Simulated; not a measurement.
# Calculated coordination and Ga-69 quadrupole coupling for Ga2Se3

Cell: an entry of the Crystallography Open Database (COD), its atoms then relaxed with PBE in this cell.

Space group Cc (No. 9); a = 6.6600, b = 11.6500, c = 6.6600 Å, β = 108.12°.

| site | Wyckoff | site symmetry | x | y | z |
| --- | --- | --- | --- | --- | --- |
| Ga1 | 4a | 1 | 0.5298 | 0.2524 | 0.0048 |
| Ga3 | 4a | 1 | 0.4996 | 0.9144 | 0.0017 |
| Se5 | 4a | 1 | 0.6396 | 0.7362 | 0.8940 |
| Se7 | 4a | 1 | 0.6722 | 0.0783 | 0.8880 |
| Se9 | 4a | 1 | 0.1290 | 0.9199 | 0.8591 |

One atom of each set is listed; the run and its k-mesh use a cell of 10 atoms with edges of 6.71, 6.71, 6.66 Å.

The numbers come from a DFT calculation (PBEsol, plane waves and PAW, scalar-relativistic, 420 eV cutoff, Γ-centred 8×8×7 k-points, Fermi–Dirac smearing 0.02 eV).

Q(Ga-69) = 171.0 mb.

Q: Order the Ga environments from the weakest to the strongest quadrupole coupling.
A. Ga1: 4 Se at 2.36–2.48 Å
B. Ga3: 4 Se at 2.35–2.47 Å

A: A (18.2 MHz, η = 0.36), B (20.8 MHz, η = 0.18).

At Ga1 and Ga3 V_zz points along its shortest bond, to Se (within 4°) in each case. Like point charges on the first shell alone (each adding as 1/d³) would give the same order.

Time and hardware: the run behind this (10 atoms in its input) took 50 s on 4 threads of AMD EPYC 9R14 (Zen 4), with a peak memory of 2 GiB. The command was `dft run input.yaml --threads 4 --pin off --max-ram 8192MiB --backend cpu --events-out ev --progress --plain --runs-dir out`. The host was shared, so the time is rough. The program was a development build.
